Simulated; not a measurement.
Theory: DFT PBE, scalar-relativistic, plane waves, PAW. All cells share a 420 eV cutoff and Γ-centred k meshes spaced at most about 0.3 Å⁻¹ (about 0.25 or finer for metals, 2π included). No spin polarisation.

These are static total energies at zero pressure.

Two forms of Sn3GeO were relaxed alike.

A.

```
Sn Ge O
1.0
     3.42466    1.97723    2.96697
    -3.42466    1.97723    2.96697
     0.00000   -3.95446    2.96697
Sn Ge O
3 1 1
Direct
  0.55643 0.73498 0.10757
  0.10757 0.55643 0.73498
  0.73498 0.10757 0.55643
  0.17171 0.17171 0.17171
  0.39820 0.39820 0.39820
```

B.

```
Sn Ge O
1.0
     4.85498    0.00000    0.00000
     0.00000    4.85498    0.00000
     0.00000    0.00000    4.85498
Sn Ge O
3 1 1
Direct
  0.50000 0.00000 0.00000
  0.00000 0.50000 0.00000
  0.00000 0.00000 0.50000
  0.50000 0.50000 0.50000
  0.00000 0.00000 0.00000
```

Question: Which form is favoured at zero pressure, and by what margin per atom?

Answer: A is lower, by 152 meV/atom. A has space group R3 (No. 146), 24.1 Å³/atom and no gap on its mesh; B has the antiperovskite type, space group Pm-3m (No. 221), 22.9 Å³/atom and no gap. Counting Ge or Sn atoms around O (for each partner element, those within 1.25 times its shortest distance or 1.15 times the sum of covalent radii, where it is the nearest in units of that sum or under 1.3; the shortest distance is added where it exceeds 1.18 times the sum of covalent radii), A has O 4 and B has O 6 from 2.4 Å. The lower one is the more open, so pressure narrows the difference. In A, Sn has 1 O at 2.30 Å and 1 Ge at 2.84 Å; around Ge lie 1 O at 2.02 Å and 3 Sn at 2.84 Å; around O lie 1 Ge at 2.02 Å and 3 Sn at 2.30 Å. In B, Sn is surrounded by 2 O at 2.43 Å, 4 Ge at 3.43 Å and 8 Sn at 3.43 Å; around Ge lie 12 Sn at 3.43 Å; O has 6 Sn at 2.43 Å. Both come from invented guesses.

The zero gap of R3, Pm-3m may come from the functional, which often closes small gaps. Cells relaxed within their symmetry can be saddle points.
